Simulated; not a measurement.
The elements of this relaxed trial crystal are hidden behind letters.

```
lattice vectors (Å)
  -2.2589    2.2589    3.9527
   2.2589   -2.2589    3.9527
   2.2589    2.2589   -3.9527
fractional positions
X 0.0000 0.0000 0.0000
Z 0.7500 0.2500 0.5000
Z 0.2500 0.7500 0.5000
Z 0.5000 0.5000 0.0000
```

These are results of DFT PBE, scalar-relativistic, plane waves, PAW, not measurements. The final run on the 4-atom cell used 420 eV, a Γ-centred 8×8×8 mesh, 0.02 eV smearing and no spin polarisation.

| Property | Result |
| --- | --- |
| Space group | I4/mmm (No. 139) |
| Conventional cell | a = 4.518 Å, c = 7.905 Å |
| Volume per atom | 20.17 Å³ |
| Density | 5.79 g/cm³ |
| Formation energy | −1.555 eV/atom |
| Gap on the 8×8×8 mesh of the 4-atom cell | 2.06 eV |

Energies are uncorrected and count from the elements' standard states at the same level.

Question: X is a lanthanide and Z is a p-block element of period 3. Which elements are they?

Answer: X = Lu, Z = Cl, so the formula is LuCl3. Density times volume gives a mean mass of 5.79 × 20.17/1.6605 = 70.3 u per atom, and this set has 70.3 u. Among the elements that the hints allow, noble gases aside, only these give it. Lu has 8 Cl at 3.00 Å and 4 Cl at 3.19 Å; Cl on a site of symmetry -4m2 has 4 Cl at 3.00 Å, 4 Lu at 3.00 Å and 4 Cl at 3.19 Å; Cl on a site of symmetry 4/mmm has 8 Cl at 3.00 Å and 4 Lu at 3.19 Å.

Kohn–Sham gaps at this level usually fall short of measured ones. A structure relaxed within its symmetry needn't be a true minimum.

Wall times with 4 atoms in the input, where recorded: PBE single point, 2.9 s; PBE cell relaxation (3 runs), 11 to 47 s each. They ran on one thread of Arm Neoverse V2. Launch command: `dft run input.yaml --threads 1 --pin off --max-ram 2048MiB --backend cpu --events-out ev --progress --plain --runs-dir out`. This isn't a like-for-like benchmark. The hosts were shared with other jobs. The program was a development build.
